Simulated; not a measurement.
## Polymorphs of CsLi3P2

Theory: DFT PBE, scalar-relativistic, plane waves, PAW. Settings: cutoff 420 eV, Γ-centred meshes spaced at most about 0.3 Å⁻¹, and about 0.25 Å⁻¹ or finer for metals (2π included), Gaussian smearing. No spin polarisation.

Formation energies are uncorrected and refer to the elements' standard structures at the same level. The references include black phosphorus.

All energies are static (0 K, no zero-point motion). Larger cells and other orderings weren't all tried, so the list isn't exhaustive. Kohn–Sham gaps at this level usually fall short of measured ones. The reference form of P is held partly by dispersion forces, which this level lacks.

Invented guesses were relaxed alike, and ends that match in structure were merged. ΔE counts from the first row. Coordination counts P atoms around Cs and Li (those within 1.25 times the shortest such distance or 1.15 times the sum of covalent radii, 1.27 where that leaves under three; the shortest distance is added where it exceeds 1.18 times the sum of covalent radii; a slash parts the counts of unlike sites). The ends were matched against large subsets of the Crystallography Open Database and the Materials Project, so a missing match doesn't prove that a structure is unreported.

```csv
#,reached from,type and space group,atoms,Å³/atom,coordination,ΔE (meV/atom),gap on mesh (eV),in databases
1,random cell,R-3m (No. 166),6,28.7,"Cs 2, Li 2",0,0.83,no match
2,Li3CeBi2 type (P-3m1),P-3m1 (No. 164),6,22.1,"Cs 6, Li 4/6 from 2.9 Å",21,0.00,no match
3,HoCo3Cu2 type (P6/mmm),P6/mmm (No. 191),6,22.1,"Cs 6, Li 4",53,0.00,no match
4,random cell,P6/mmm (No. 191),6,29.7,"Cs 12 from 4.8 Å, Li 2",346,0.00,no match
```

The lowest: Space group R-3m (No. 166), trigonal, a = 8.090 Å, c = 9.113 Å. Cs has 2 P at 3.41 Å and 12 Li at 3.83–4.04 Å; Li is surrounded by 2 P at 2.36 Å, 2 P at 3.55 Å, 8 Li at 3.83–4.04 Å and 4 Cs at 3.83–4.04 Å; around P lie 1 P at 2.30 Å, 3 Li at 2.36 Å and 1 Cs at 3.41 Å. Its energy over the elements is −0.375 eV/atom. It lies below the elements, which doesn't yet make it stable against other compounds or structures. An observed structure of this formula, if there is one, may be missing.

```xyz
6
Lattice="4.0449 2.3353 3.0376 -4.0449 2.3353 3.0376 0.0000 -4.6707 3.0376" Properties=species:S:1:pos:R:3 pbc="T T T"
Cs    0.0000    0.0000    4.5564
Li    0.0000   -2.3353    1.5188
Li    2.0225    1.1677    1.5188
Li   -2.0225    1.1677    1.5188
P     0.0000    0.0000    1.1490
P     0.0000    0.0000    7.9637
```

The second: Space group P-3m1 (No. 164), trigonal, a = 4.309 Å, c = 8.265 Å. Cs has 6 P at 3.70 Å, 8 Li at 3.91–4.13 Å and 6 Cs at 4.31 Å; Li on a site of symmetry 3m has 4 P at 2.50–2.51 Å, 3 Li at 2.73 Å, 3 Li at 3.34 Å and 3 Cs at 3.91 Å; Li on a site of symmetry -3m has 6 Li at 2.73 Å, 6 P at 2.85 Å and 2 Cs at 4.13 Å; around P lie 4 Li at 2.50–2.51 Å, 3 Li at 2.85 Å and 3 Cs at 3.70 Å. Counting P atoms around Cs and Li, the first has Cs 2, Li 2 and the second has Cs 6, Li 4/6 from 2.9 Å. The first holds P–P pairs (shortest 2.30 Å); in the second the shortest P–P distance is 3.73 Å. Cells relaxed within their symmetry can be saddle points.

```xyz
6
Lattice="4.3089 0.0000 0.0000 -2.1544 3.7316 0.0000 0.0000 0.0000 8.2648" Properties=species:S:1:pos:R:3 pbc="T T T"
Cs    0.0000    0.0000    0.0000
Li    0.0000    2.4877    5.2461
Li    2.1544    1.2439    3.0187
Li    0.0000    0.0000    4.1324
P     0.0000    2.4877    2.7403
P     2.1544    1.2439    5.5245
```

Some candidate types were left out of the draw beforehand, so a known form may be missing.
